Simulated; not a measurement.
# Photoemission of a AlN sheet with a substitutional Ni in every 8 sites, part 2 of 5

Aim: core-level components, unfolded bands and work function of a AlN sheet with a substitutional Ni in every 8 sites.

DFT, PBEsol, plane-wave PAW, default files, scalar-relativistic (the session's first sound run).

So far, gap on the path (eV): step 2 (the plain sheet) 2.95.

**3. Relaxation**

System of this step: Al4NiN3. The cell holds 8 atoms: 1 Ni, 4 Al and 3 N. Cell: a = 6.252 Å, b = 6.252 Å, c = 14.602 Å, α = 90.0°, β = 90.0°, γ = 120.0°. It derives from AlN. How the cell was made: modified sheet; atom substituted; group: Ni. Vacuum lies along c.

Levels and vacuum steps follow bond lengths, so the atoms are relaxed first. A dipole correction cancels the field between unlike faces.

The input, input.yaml:

```yaml
crystal:
  lattice:
    - [6.252, 0.0, 0.0]
    - [-3.126, 5.4143908245, 0.0]
    - [0.0, 0.0, 14.6017260665]
  atoms:
    - { symbol: Ni, position: [0.334800246, 0.168081082, 0.520604621], spin: 1.0 }
    - { symbol: Al, position: [0.16486085, 0.332849297, 0.482756535], spin: 0.3 }
    - { symbol: Al, position: [0.667572783, 0.833985431, 0.482666034] }
    - { symbol: "N", position: [0.336084606, 0.661359572, 0.482179286] }
    - { symbol: Al, position: [0.165974456, 0.828786015, 0.481042086], spin: 0.3 }
    - { symbol: "N", position: [0.832247651, 0.667719941, 0.480934371] }
    - { symbol: "N", position: [0.831321948, 0.164226928, 0.480373246] }
    - { symbol: Al, position: [0.665376716, 0.333745101, 0.479395379], spin: 0.3 }
magnetization:
  spin_polarized: true
kpoints:
  mp_grid: { grid: [6, 6, 1] }
scf:
  occupations: { method: fermi_dirac, width: 0.03 }
  n_extra_bands: 8
hamiltonian:
  xc: pbesol
  pseudopotentials: { kind: paw }
output:
  forces: true
  write_potential: true
  volumetric_format: []
efield:
  axis: 3
  dipole_correction: true
relax:
  f_tol: 0.03
  max_steps: 45
```

On the command line:

```sh
dft run input.yaml --threads 4 --pin off --max-ram 6144MiB --backend cpu --events-out ev --progress --plain --runs-dir out
```

Numbers of over 12 decimals in the logs are rounded to 6 here.

What it wrote:

```text
Warning: the band count 31 (scf.n_extra_bands) hosts the net moment |M| = 1.9000 μB (N_el = 45) but caps the reachable moment at 2·n_bands − N_el = 17.0000 μB, below the 32 bands that the automatic rule leaves for it — a moment growing past the seed, or the majority channel's smearing tail, pins there with fewer empty majority states than that count leaves; raise or omit scf.n_extra_bands unless the cap is intended
[...]
Crystal: 8 atoms, lattice volume = 494.280 Å³
Basis set: ecut = 420 eV, 9721 PW (Γ), exchange–correlation on 90×90×200 points (8 copies of the dense FFT grid, shifted against one another)
Bands: 31, of which v1, the nominal top of the filled ones, is band 23 counted from 1 (22 counted from 0)
Symmetry: 1 space group operations
k-points: 20 of 36 (time reversal used)
[...]
Starting moments: Σ|m| = 1.9 μB on 4 of 8 sites
[...]
SCF iter   1: F=—  HF=-9039.767323 eV  |F-HF|=—  |Δ(HF+E_count)|=         —  Δρ=4.30e-2 (↑3.74e-2 ↓4.30e-2)  dr2=4.28e1  dr2_m=5.32e-1  M=0.735 μB ∫|m|=0.871 μB  β_m=0.49  ethr=3.10e-3  p=0.000 e·Å  D=5.90e-8 V/Å  ΔV_dip=-0.00 eV  dr2_dipole=2.89e-2  V_vac-E_F(+/−)=7.03/7.03 eV  ⟨swp⟩=9.4  Hψ=7337  notcnv=0
[...]
efield: sawtooth ramp at fractional position 0.9500 (placed from the atoms, in the widest stretch of the axis that holds none; the zero of the levels goes with the place), width 0.1000; the density the first Hamiltonian is built on has a dipole p = 0.000 e·Å; the dipole correction subtracts the counter field D = 5.90e-8 V/Å, which shifts the + side's vacuum level by -0.00 eV against the − side's; the planar-averaged density in the ramp window peaks in size at 2.7e-6 e/Å³
[...]
spin=Collinear: Resta preconditioning applied to the charge; magnetization (m = ρ↑ − ρ↓) channel mixes plain (no charge-response kernel on spin).
SCF iter   2: F=—  HF=-9031.926835 eV  |F-HF|=—  |Δ(HF+E_count)|=    7.84e0  Δρ=1.80e-2 (↑1.31e-2 ↓1.80e-2)  dr2=6.01e0  dr2_m=3.38e-1  M=0.437 μB ∫|m|=0.651 μB  β_m=0.37  ethr=3.10e-3  p=0.062 e·Å  D=2.27e-2 V/Å  ΔV_dip=-0.33 eV  dr2_dipole=4.65e-4  V_vac-E_F(+/−)=5.47/5.80 eV  ⟨swp⟩=4.6  Hψ=3773  notcnv=0  defer=57
[...]
spin=Collinear: LDOS preconditioning applied to the charge; magnetization (m = ρ↑ − ρ↓) channel mixes plain (no charge-response kernel on spin).
density mixer auto → msr1: a metal under ldos (density of states about μ 0.54 of a free-electron gas's, 50 screened modes)
SCF iter   3: F=—  HF=-9034.637764 eV  |F-HF|=—  |Δ(HF+E_count)|=    2.71e0  Δρ=1.37e-2 (↑8.00e-3 ↓1.37e-2)  dr2=1.63e0  dr2_m=2.23e-1  M=0.263 μB ∫|m|=0.459 μB  β_m=0.66  ethr=3.10e-3  p=0.034 e·Å  D=1.23e-2 V/Å  ΔV_dip=-0.18 eV  dr2_dipole=1.30e-2  V_vac-E_F(+/−)=4.38/4.56 eV  ⟨swp⟩=3.5  Hψ=2756  notcnv=0  defer=69
[...]
SCF iter  14: F=-9037.102846 eV  HF=-9037.102847 eV  |F-HF|=2.94e-7  |Δ(HF+E_count)|=   1.96e-7  Δρ=5.17e-6 (↑4.84e-6 ↓5.17e-6)  dr2=3.78e-7  dr2_m=5.12e-9  M=0.001 μB ∫|m|=0.001 μB  ethr=9.62e-10  p=-0.013 e·Å  D=-4.93e-3 V/Å  ΔV_dip=0.07 eV  dr2_dipole=7.27e-9  V_vac-E_F(+/−)=3.35/3.28 eV  ⟨swp⟩=7.2  Hψ=8855  notcnv=0
WARN: the starting moments were not kept: the SCF closed with an absolute magnetisation of 9.1e-4 μB, where they sum to 1.9 μB in size (4 sites). That is at most 0.1 of that sum. Measured as dr2_m measures the in/out step, that magnetisation stands 5.0e-8 eV from none, at or under the dr2_threshold of 2.3e-5 eV: it is no larger than a step whose dr2_m would equal this threshold. The system may hold no moment; this SC [...]
SCF 1 converged in 14 iterations: F = -9037.102846 eV  dr2 = 3.78e-7
[...]
relax step   1: F+E_penalty+E_count = -9037.10284631 eV  Δ(F+E_penalty+E_count) = +0.000e0 eV  max|allowed force component| = 6.107e0 eV/Å  Δτ_max = 0.0000 Å  (14 SCF iters, dr2 threshold 2.25e-5 eV, accepted)
[...]
Starting moments: Σ|m| = 1.9 μB on 4 of 8 sites; this step starts from the density that it was given
[...]
iter 1 solved again at ethr=1.58e-3 eV; its pass at ethr=3.10e-3 eV (dr2=7.11e-1 eV) is discarded
SCF iter   1: F=—  HF=-9038.619227 eV  |F-HF|=—  |Δ(HF+E_count)|=         —  Δρ=1.49e-2 (↑8.74e-3 ↓1.49e-2)  dr2=7.10e-1  dr2_m=5.39e-1  M=0.019 μB ∫|m|=0.062 μB  β_m=0.30  ethr=1.58e-3  p=-0.013 e·Å  D=-4.93e-3 V/Å  ΔV_dip=0.07 eV  dr2_dipole=2.44e-2  V_vac-E_F(+/−)=3.23/3.16 eV  ⟨swp⟩=1.0  Hψ=7381  notcnv=0
efield: sawtooth ramp at fractional position 0.9500 (handed on by an earlier solve), width 0.1000; the density the first Hamiltonian is built on has a dipole p = -0.013 e·Å; the dipole correction subtracts the counter field D = -4.93e-3 V/Å, which shifts the + side's vacuum level by +0.07 eV against the − side's; the planar-averaged density in the ramp window peaks in size at 3.5e-6 e/Å³
[...]
SCF iter   2: F=—  HF=-9038.630304 eV  |F-HF|=—  |Δ(HF+E_count)|=   1.11e-2  Δρ=9.28e-3 (↑6.85e-3 ↓9.28e-3)  dr2=1.63e-1  dr2_m=2.67e-1  M=0.022 μB ∫|m|=0.053 μB  β_m=0.50  ethr=1.58e-3  p=-0.015 e·Å  D=-5.48e-3 V/Å  ΔV_dip=0.08 eV  dr2_dipole=8.35e-3  V_vac-E_F(+/−)=3.21/3.13 eV  ⟨swp⟩=2.1  Hψ=1601  notcnv=0  defer=48
[...]
SCF iter  11: F=-9038.774460 eV  HF=-9038.774461 eV  |F-HF|=3.53e-7  |Δ(HF+E_count)|=   2.04e-6  Δρ=6.41e-6 (↑6.41e-6 ↓5.80e-6)  dr2=4.57e-7  dr2_m=2.90e-8  M=0.003 μB ∫|m|=0.003 μB  ethr=2.39e-10  p=-0.027 e·Å  D=-9.76e-3 V/Å  ΔV_dip=0.14 eV  dr2_dipole=5.89e-10  V_vac-E_F(+/−)=3.16/3.01 eV  ⟨swp⟩=7.0  Hψ=8750  notcnv=0
the starting moments were not kept: the SCF closed with an absolute magnetisation of 3.4e-3 μB, where they sum to 1.9 μB in size (4 sites). That is at most 0.1 of that sum. Measured as dr2_m measures the in/out step, that magnetisation stands 6.8e-7 eV from none, at or under the dr2_threshold of 1.0e-4 eV: it is no larger than a step whose dr2_m would equal this threshold.
SCF 2 converged in 11 iterations: F = -9038.774460 eV  dr2 = 4.57e-7
[...]
relax step   2: F+E_penalty+E_count = -9038.77446017 eV  Δ(F+E_penalty+E_count) = -1.672e0 eV  max|allowed force component| = 3.886e0 eV/Å  Δτ_max = 0.1947 Å  (11 SCF iters, dr2 threshold 1.00e-4 eV, accepted)
[...]
SCF iter  18: F=-9039.486156 eV  HF=-9039.486156 eV  |F-HF|=5.17e-8  |Δ(HF+E_count)|=   2.92e-6  Δρ=2.92e-6 (↑1.47e-6 ↓2.92e-6)  dr2=7.76e-8  dr2_m=1.43e-8  M=0.846 μB ∫|m|=0.875 μB  ethr=3.92e-9  p=-0.056 e·Å  D=-2.06e-2 V/Å  ΔV_dip=0.30 eV  dr2_dipole=6.78e-9  V_vac-E_F(+/−)=3.36/3.06 eV  ⟨swp⟩=8.2  Hψ=9000  notcnv=0
SCF 3 converged in 18 iterations: F = -9039.486156 eV  dr2 = 7.76e-8
relax step   3: F+E_penalty+E_count = -9039.48615610 eV  Δ(F+E_penalty+E_count) = -7.117e-1 eV  max|allowed force component| = 2.214e0 eV/Å  Δτ_max = 0.1949 Å  (18 SCF iters, dr2 threshold 1.00e-4 eV, accepted)
[... from here on, the SCF cycles and remarks between the steps are left out ...]
relax step   4: F+E_penalty+E_count = -9039.89234348 eV  Δ(F+E_penalty+E_count) = -4.062e-1 eV  max|allowed force component| = 1.013e0 eV/Å  Δτ_max = 0.1949 Å  (9 SCF iters, dr2 threshold 1.00e-4 eV, accepted)
relax step   5: F+E_penalty+E_count = -9040.10240206 eV  Δ(F+E_penalty+E_count) = -2.101e-1 eV  max|allowed force component| = 2.189e-1 eV/Å  Δτ_max = 0.1988 Å  (9 SCF iters, dr2 threshold 1.00e-4 eV, accepted)
relax step   6: F+E_penalty+E_count = -9040.11154898 eV  Δ(F+E_penalty+E_count) = -9.147e-3 eV  max|allowed force component| = 5.573e-2 eV/Å  Δτ_max = 0.0393 Å  (10 SCF iters, dr2 threshold 2.99e-6 eV, accepted)
relax step   7: F+E_penalty+E_count = -9040.11197149 eV  Δ(F+E_penalty+E_count) = -4.225e-4 eV  max|allowed force component| = 3.187e-2 eV/Å  Δτ_max = 0.0144 Å  (8 SCF iters, accepted)
relax step   8: F+E_penalty+E_count = -9040.11241924 eV  Δ(F+E_penalty+E_count) = -4.477e-4 eV  max|allowed force component| = 2.636e-2 eV/Å  Δτ_max = 0.0417 Å  (11 SCF iters, accepted)
relax step   9: F+E_penalty+E_count = -9040.11061369 eV  Δ(F+E_penalty+E_count) = +1.806e-3 eV  max|allowed force component| = 9.000e-2 eV/Å  Δτ_max = 0.0901 Å  (14 SCF iters, rejected (line search))
relax step  10: F+E_penalty+E_count = -9040.11266093 eV  Δ(F+E_penalty+E_count) = -2.417e-4 eV  max|allowed force component| = 2.248e-2 eV/Å  Δτ_max = 0.0121 Å  (11 SCF iters, accepted)
SCF iter   1: F=—  HF=-9040.112977 eV  |F-HF|=—  |Δ(HF+E_count)|=         —  Δρ=3.19e-4 (↑2.69e-4 ↓3.19e-4)  dr2=9.91e-4  dr2_m=2.07e-4  M=1.000 μB ∫|m|=1.068 μB  β_m=1.00  ethr=1.80e-5  p=-0.005 e·Å  D=-1.73e-3 V/Å  ΔV_dip=0.03 eV  dr2_dipole=3.32e-10  V_vac-E_F(+/−)=3.73/3.70 eV  ⟨swp⟩=3.0  Hψ=3117  notcnv=0  defer=48
[...]
SCF iter   9: F=-9040.112831 eV  HF=-9040.112831 eV  |F-HF|=3.02e-10  |Δ(HF+E_count)|=   4.04e-9  Δρ=2.16e-7 (↑2.16e-7 ↓1.57e-7)  dr2=3.68e-10  dr2_m=9.56e-11  M=1.000 μB ∫|m|=1.068 μB  ethr=1.46e-11  p=-0.004 e·Å  D=-1.40e-3 V/Å  ΔV_dip=0.02 eV  dr2_dipole=7.30e-13  V_vac-E_F(+/−)=3.72/3.70 eV  ⟨swp⟩=5.5  Hψ=6895  notcnv=0
SCF 11 converged in 9 iterations: F = -9040.112831 eV  dr2 = 3.68e-10
relax step  11: F+E_penalty+E_count = -9040.11283057 eV  Δ(F+E_penalty+E_count) = -1.696e-4 eV  max|allowed force component| = 1.479e-2 eV/Å  Δτ_max = 0.0143 Å  (9 SCF iters, accepted)
NSCF: frozen V_eff on 20 k-points
the band table was solved once a step of the walk had ended and its energy, with any forces and stress, was formed, with the checks that follow a solve (7738 applications of the Hamiltonian). They found nothing against the state; the energy, forces and stress were not computed again (output.eigenvalues in the input reference)
[...]
SCF converged after 9 iterations
Magnetization: 1.0000 μB (23.0000 up, 22.0000 down)
Absolute magnetization: 1.0727 μB (∫|ρ↑−ρ↓|, with the PAW one-centre terms)
[...]
Per-site moments (μB) at R_I (Å): [(0.216791, 0.934494), (0.00594485, 0.747285), (0.00020105, 0.743165), (0.012244, 0.743165), (0.0088967, 0.748836), (0.00970511, 0.743824), (0.012724, 0.743292), (0.010098, 0.749301)]
Free energy (F): -9040.112831 eV
[...]
Internal energy: -9040.109755 eV  (E = F + TS)
E sigma→0 (E₀):  -9040.111293 eV
Entropy (-TS):   -0.003075 eV (-0.384 meV/atom)
Fermi energy:    -1.149861 eV
Dipole field:    D = -0.001404 V/Å  (p = -0.003834 e·Å, saw-weighted, corrected)
Work function:   Φ+ = 3.7237 eV   Φ− = 3.7033 eV
Levels:          The Fermi level and band energies are counted from a zero that moves with the ramp; work functions are not
[...]
--- Forces (eV/Å), atoms counted from 1 ---
  atom   1  Ni    -0.00316069    -0.00054719    -0.00282901
  atom   2  Al    -0.00535123     0.00268706     0.00269948
  atom   3  Al     0.00247364     0.00347507     0.01479181
  atom   4  N      0.00662101     0.00104398    -0.00671619
  atom   5  Al     0.00599053    -0.00611287    -0.00366954
  atom   6  N     -0.01105660     0.00780204    -0.00750649
  atom   7  N     -0.00569959    -0.00675147    -0.00261317
  atom   8  Al     0.01018493    -0.00161269     0.00584334
  max |Σ_I F_I| component: 1.61e-5 eV/Å
--- Band table (eV; the first three rows and the last of 40) ---
  k-point 0 ↑: bands = [... 19 lower, -3.0621, -2.7917, -2.7797, -1.1907, 0.0556, 0.0993, 0.5722, 1.7480, ... 4 higher]
  k-point 1 ↑: bands = [... 19 lower, -3.0715, -2.8112, -2.7930, -1.2627, -0.2348, 0.0423, 0.9260, 1.7373, ... 4 higher]
  k-point 2 ↑: bands = [... 19 lower, -3.0849, -2.8417, -2.8174, -1.3514, -0.7152, -0.0217, 1.0655, 1.9777, ... 4 higher]
  k-point 19 ↓: bands = [... 19 lower, -2.8855, -2.6728, -2.6610, -0.8947, -0.5224, 0.1915, 1.8009, 2.1464, ... 4 higher]
--- Relaxed structure (11 steps of the walk, 10 accepted, 0 SCFs on fresh bases) ---
  F+E_penalty+E_count = -9040.11283057 eV   max|allowed force component| = 1.479e-2 eV/Å
  atoms:
    - { symbol: Ni, position: [0.336102, 0.164315, 0.576315] }
    - { symbol: Al, position: [0.163573, 0.334808, 0.487474] }
    - { symbol: Al, position: [0.666914, 0.831656, 0.469915] }
    - { symbol: N, position: [0.334170, 0.665997, 0.469930] }
    - { symbol: Al, position: [0.167200, 0.833663, 0.477658] }
    - { symbol: N, position: [0.833226, 0.665261, 0.464382] }
    - { symbol: N, position: [0.832917, 0.164439, 0.468628] }
    - { symbol: Al, position: [0.664137, 0.330614, 0.475650] }
```

The job ended after 4.1 min (4 threads of Arm Neoverse V2, shared host; peak memory 1.1 GiB).

The steps of the relaxation:

```csv
step,energy less that of the first step (eV),largest force component (eV/Å)
1,0.0000,6.1069
2,-1.6716,3.8856
3,-2.3833,2.2143
4,-2.7895,1.0126
5,-2.9996,0.2189
6,-3.0087,0.0557
7,-3.0091,0.0319
8,-3.0096,0.0264
9,-3.0078,0.0900
10,-3.0098,0.0225
11,-3.0100,0.0148
```

Relaxation step 9 was tried and not accepted.

The atoms that moved most (Å):

```csv
atom,dx,dy,dz,length
Ni1,0.020,-0.020,0.813,0.814
N6,0.014,-0.013,-0.242,0.242
Al3,0.003,-0.013,-0.186,0.187
N4,-0.026,0.025,-0.179,0.183
N7,0.009,0.001,-0.171,0.172
Al2,-0.014,0.011,0.069,0.071
Al8,0.002,-0.017,-0.055,0.057
Al5,-0.008,0.026,-0.049,0.057
```

Numbers from this step:

```yaml
free_energy: -9040.1128 eV
energy_at_zero_smearing: -9040.1113 eV
smearing_term_ts: 0.003075 eV
fermi_energy: -1.150 eV
gap_by_band_count: 0.05703 eV
magnetization: 1.0000 μB
absolute_magnetization: 1.073 μB
site_moments: 0.2168, 0.005945, 2.01e-4, 0.01224, 0.008897, 0.009705, 0.01272, 0.01010 μB
symmetry_operations: 1
work_function_upper_face: 3.724 eV
work_function_lower_face: 3.703 eV
```

The relaxation ends 376 meV an atom lower, with a largest force component of 0.015 eV/Å.

(Part 2 of 5 ends here.)

[Logs are printed without paths, hosts, clocks, repeated set-up lines and the standing remarks that a program may print on its own settings, such as how far it seeks lower states.]

[Hosts, paths, dates, database ids (printed as entryN), source tags and the programs' standing remarks are cut or masked in the printed files.]

[Maps of the electrostatic potential energy from the program leave out the sawtooth potential of an applied field or a dipole correction, so their vacuum need not be flat; work functions include it.]
